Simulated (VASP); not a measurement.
## BaCu in VASP: the effect of functional

The system is BaCu.

```
Ba Cu
1.0
     0.00000    2.98757    2.98757
     2.98757    0.00000    2.98757
     2.98757    2.98757    0.00000
Ba Cu
1 1
Direct
  0.00000 0.00000 0.00000
  0.50000 0.50000 0.50000
```

The cell was built by a generator and needn't be a form met in nature.

Alike in all runs:

* Program: VASP 6.6.1
* Task: band structure
* Cutoff: 520 eV
* k mesh: 8 × 8 × 8
* Occupations: fermi-dirac, width 0.05 eV
* Spin: no spin polarisation

Task: One run gave: pressure 7.2 GPa. Which functional did it use?
A. LDA
B. SCAN
C. TPSS
D. BLYP
E. PW91

Result: A.

| functional | potentials or basis | pressure (GPa) |
| --- | --- | --- |
| LDA | VASP PAW LDA potentials, release 64 (Ba_sv, Cu) | 7.2 |
| PBEsol | VASP PAW PBE potentials, release 64 (Ba_sv, Cu) | 9.0 |
| RPBE | VASP PAW PBE potentials, release 64 (Ba_sv, Cu) | 13.7 |
| revPBE | VASP PAW PBE potentials, release 64 (Ba_sv, Cu) | 13.3 |
| BLYP | VASP PAW PBE potentials, release 64 (Ba_sv, Cu) | 15.2 |
| AM05 | VASP PAW PBE potentials, release 64 (Ba_sv, Cu) | 9.5 |
| PW91 | VASP PAW PBE potentials, release 64 (Ba_sv, Cu) | 11.8 |
| r2SCAN | VASP PAW PBE potentials, release 64 (Ba_sv, Cu) | 11.7 |
| SCAN | VASP PAW PBE potentials, release 64 (Ba_sv, Cu) | 11.2 |
| TPSS | VASP PAW PBE potentials, release 64 (Ba_sv, Cu) | 10.7 |

Caveats: the PAW data sets were made with another functional, which shifts forces and pressure a little (some runs).

Runs at the PBE level aren't shown here.

Cost: 10 timed runs behind this (inputs of 2 atoms) took 75 s to 3.6 min of wall time each (median 94 s), on one MPI rank of Intel Xeon Platinum 8488C (Sapphire Rapids). Among them: LDA band structure, 75 s; RPBE band structure, 79 s; AM05 band structure, 90 s; PW91 band structure, 98 s; r2SCAN band structure, 3 min; TPSS band structure, 3.6 min. Launch command: `mpirun -np 1 vasp_std > vasp.out`. This isn't a like-for-like benchmark. The hosts were shared with other jobs, which can slow a run.
